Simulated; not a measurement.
## ¹⁷O NMR of the central transition in TaNO under strain

Cell: a structure deposited in the COD, relaxed with PBE at fixed cell and then changed (z compressed by 2 %, ions relaxed).

```
CELL_PARAMETERS angstrom
4.99000 0.00000 0.00000
0.00000 5.05000 0.00000
-0.88509 0.00000 5.02164
ATOMIC_POSITIONS crystal
Ta 0.29359 0.04539 0.21511
Ta 0.70641 0.54539 0.28489
Ta 0.70641 0.95461 0.78489
Ta 0.29359 0.45461 0.71511
N 0.44148 0.75606 0.48262
N 0.55852 0.25606 0.01738
N 0.55852 0.24394 0.51738
N 0.44148 0.74394 0.98262
O 0.06425 0.33192 0.33978
O 0.93575 0.83192 0.16022
O 0.93575 0.66808 0.66022
O 0.06425 0.16808 0.83978
```

Sites (sets of like atoms) are named by element and the number of their first atom in this list.

All values are calculated (DFT, PBE, plane waves and PAW, scalar-relativistic, 420 eV cutoff, Γ-centred 6×6×6 k-points, Fermi–Dirac smearing 0.02 eV), not measured.

¹⁷O has I = 5/2 and Q = -25.58 mb (Pyykkö 2018); at 7.05 T its Larmor frequency is ν₀ = 40.7 MHz. Only the quadrupole interaction is simulated: positions count from each site's isotropic chemical shift, and J coupling is left out, as are shift anisotropy and dipolar coupling, which fast spinning averages.

Simulated pattern of one O site (fast magic-angle spinning, Gaussian broadening 0.04 kHz):

offset (kHz), height and a bar:
```
   -1.385          0 
   -1.322          4 #
   -1.259         13 ####
   -1.195         19 ######
   -1.132         20 ######
   -1.069         21 ######
   -1.005         22 #######
   -0.942         24 #######
   -0.879         27 ########
   -0.815         30 #########
   -0.752         47 ##############
   -0.689         96 #############################
   -0.626        100 ##############################
   -0.562         83 #########################
   -0.499         60 ##################
   -0.436         50 ###############
   -0.372         43 #############
   -0.309         39 ############
   -0.246         35 ###########
   -0.182         33 ##########
   -0.119         30 #########
   -0.056         28 ########
    0.008         10 ###
    0.071          0
```

(1) Which |C_Q| and η does the pattern imply?

Answers

(1) The pattern spans 1.32 kHz before broadening and its centre of gravity is at -0.589 kHz, which fixes P_Q; the places of the horns and steps fix η. That gives P_Q = 2.00 MHz, |C_Q| = 1.78 MHz and η = 0.89. The sign of C_Q can't be read from the pattern.

Without spin–orbit coupling the gradients at and beside Ta can be off by some per cent, at some sites by more. At this changed cell the PBE pressure is 8 GPa.

Time and hardware: the run behind this (12 atoms in its input) took 55 s (wall time) on 4 threads of Intel Xeon Platinum 8259CL (Skylake/Cascade Lake), with a peak memory of 0.96 GiB. Launch command: `dft run input.yaml --threads 4 --pin off --max-ram 8192MiB --backend cpu --events-out ev --progress --plain --runs-dir out`. The host was shared, and the program was a development build.
